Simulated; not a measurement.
This input for LuSe (rocksalt structure) was spoiled on purpose:

```yaml
crystal:
  lattice:
    - [0.0, 2.8030145739, 2.8030145739]
    - [2.8030145739, 0.0, 2.8030145739]
    - [2.8030145739, 2.8030145739, 0.0]
  atoms:
    - { symbol: Lu, position: [0.5, 0.5, 0.5] }
    - { symbol: Se, position: [0.0, 0.0, 0.0] }
basis:
  ecutwfc: 500
  ecutrho_ratio: 4
kpoints:
  mp_grid: { grid: [10, 10, 10] }
hamiltonian:
  xc: r2scan
  hubbard: { sites: [{ species: Se, l: f, u_eff: 4.0 }] }
scf:
  occupations: { method: gaussian, width: 0.05 }
  max_iter: 80
output:
  forces: true
  stress: true
```

Launched as:
```sh
dft run input.yaml --threads 2 --pin off --max-ram 3072MiB --backend cpu --events-out ev --progress --plain --runs-dir out
```

Question: What is wrong with it?

Answer: A U on a shell that isn't there. Against the sound input: hamiltonian.hubbard: {"sites": [{"species": "Se", "l": "f", "u_eff": 4.0}]} (the cap on iterations is only a precaution).

What the program printed:

```
Error: inconsistent input (hamiltonian.hubbard.sites[].l, hamiltonian.hubbard.sites[].shell): the file of Se doesn't list 4f, and it can't be added: PBE doesn't bind the shell 4f of the free atom, whose level lies at +1.12 eV. Type an atom or ion with it (hamiltonian.pseudopotentials.projection_atoms), take another file or name another shell
```

The input was refused before any iteration. It ran for 0.25 s on 2 threads of AMD EPYC 7R43 64-Core Processor (Zen 3) (shared host), peak memory 0.1 GiB. The run before the change (r²SCAN, 500 eV, 10×10×10 mesh) gave:

```tsv
run	P (GPa)	gap on the mesh (eV)	cell moment (μB)	largest force component (eV/Å)
sound	0.0	metal	–	0.000
```

The start was a prototype's sites filled with these elements; the Crystallography Open Database holds the compound in this structure.

Of that run: The cell is a metal with an odd number of electrons, and spin polarisation wasn't tried.
